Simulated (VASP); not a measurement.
The system is GaF.

```
Ga F
1.0
     0.00000    2.57696    2.57696
     2.57696    0.00000    2.57696
     2.57696    2.57696    0.00000
Ga F
1 1
Cartesian
  1.2885 1.2885 1.2885
  0.0000 0.0000 0.0000
```

The cell was built by a generator and needn't be a form met in nature.

- Program: VASP 6.6.1
- Task: relaxation of cell and atoms
- Functional: PBE
- Potentials or basis: VASP PAW PBE potentials, release 64 (Ga_d, F)
- Cutoff: 600 eV
- k mesh: 9 × 9 × 9
- Occupations: gaussian, width 0.05 eV
- Spin: no spin polarisation

At the start: pressure 14.4 GPa; volume 17.11 Å³/atom.

Problem. Where does the relaxation end?

Solution. Over 4 steps the energy falls by 205.4 meV/atom and the volume is 22.89 Å³/atom (+33.7 %); space group F-43m (No. 216, to 0.05 Å).

Step by step:
```
step  energy change (eV)  largest force (eV/Å)  pressure (GPa)  volume (Å³)
   1              0.0000                0.0000           14.44        34.23
   2             -0.3870                0.0000            2.50        42.45
   3             -0.4000                0.0000           -1.44        48.05
   4             -0.4109                0.0000           -0.06        45.78
```

Final structure:
```yaml
crystal:
  lattice:
    - [0.00000, 2.83926, 2.83926]
    - [2.83926, 0.00000, 2.83926]
    - [2.83926, 2.83926, 0.00000]
  atoms:
    - { symbol: Ga, position: [0.25000, 0.25000, 0.25000] }
    - { symbol: F, position: [0.00000, 0.00000, 0.00000] }
```

Caveat: the volume moved by over 15 % at a fixed basis, so the end points are rough.

The PBE cell relaxation behind this (2 atoms in its input) took 69 s of wall time on one MPI rank of Intel Xeon Platinum 8375C (Ice Lake). The command was `mpirun -np 1 vasp_std > vasp.out`. The host was shared with other jobs.
